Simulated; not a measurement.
**K15MnF16, a cell with a point defect**

```xyz
32
Lattice="-5.3272 5.3272 5.3272 5.3272 -5.3272 5.3272 5.3272 5.3272 -5.3272" Properties=species:S:1:pos:R:3 pbc="T T T"
Mn    0.0000    0.0000    0.0000
K     5.3272    2.6636   -2.6636
K     5.3272    0.0000    0.0000
K     5.3272   -2.6636    2.6636
K     2.6636    5.3272   -2.6636
K     2.6636    2.6636    0.0000
K     2.6636    0.0000    2.6636
K     2.6636   -2.6636    5.3272
K     0.0000    5.3272    0.0000
K     0.0000    2.6636    2.6636
K     0.0000    0.0000    5.3272
K     5.3272    2.6636    2.6636
K    -2.6636    5.3272    2.6636
K    -2.6636    2.6636    5.3272
K     2.6636    5.3272    2.6636
K     2.6636    2.6636    5.3272
F     2.6636    2.6636    2.6636
F     2.6636    0.0000    5.3272
F    -2.6636    2.6636    2.6636
F     2.6636    5.3272    0.0000
F     0.0000    2.6636    5.3272
F     0.0000    0.0000    7.9908
F     0.0000    7.9908    0.0000
F     0.0000    5.3272    2.6636
F     2.6636   -2.6636    2.6636
F     7.9908    0.0000    0.0000
F     2.6636    2.6636   -2.6636
F     2.6636    0.0000    0.0000
F     5.3272    2.6636    0.0000
F     5.3272    0.0000    2.6636
F     0.0000    2.6636    0.0000
F     0.0000    0.0000    2.6636
```

Level: PBE, collinear spin; 420 eV; 3×3×3 Γ-centred mesh; fermi-dirac occupations (width 0.1 eV); the program, fixed geometry. The cell carries a charge of +1 e on a uniform background.

Magnetic state (reached from a saved solution, and it need not be the lowest): Mn1 up.

What do density and ELF say about some of the short contacts?

Mn–F at 2.66 Å: least valence density 0.13 e/Å³ and ELF 0.10 there. K–F at 2.66 Å: least valence density 0.12 e/Å³ and ELF 0.04 there, a closed-shell (ionic or weak) contact. Both are smooth PAW fields, read partly inside the augmentation spheres.

Which orbitals make up the band edges?

Within 0.7 eV of the edges, the states project mainly on F p (96 %) below the gap and on Mn d (96 %) above it.

What is the band gap?

The gap on the k mesh is 2.28 eV; the mesh may miss the band edges, so the true gap of this level can be smaller.

Give the spin moments.

Mn1 +4.83 μB of spin moment in Bader basins; net size 5.00 μB a cell.

Origin: a cell with a point defect, so it need not be a known compound. Caveats: an odd or shifted mesh can miss the band edges, so this level's true gap may be smaller; atoms or cell far from equilibrium; charged cell with a uniform background.

Run time: the run behind this (32 atoms in its input) needed 57 s of wall time on 4 threads (processor not recorded). The program was a development build.
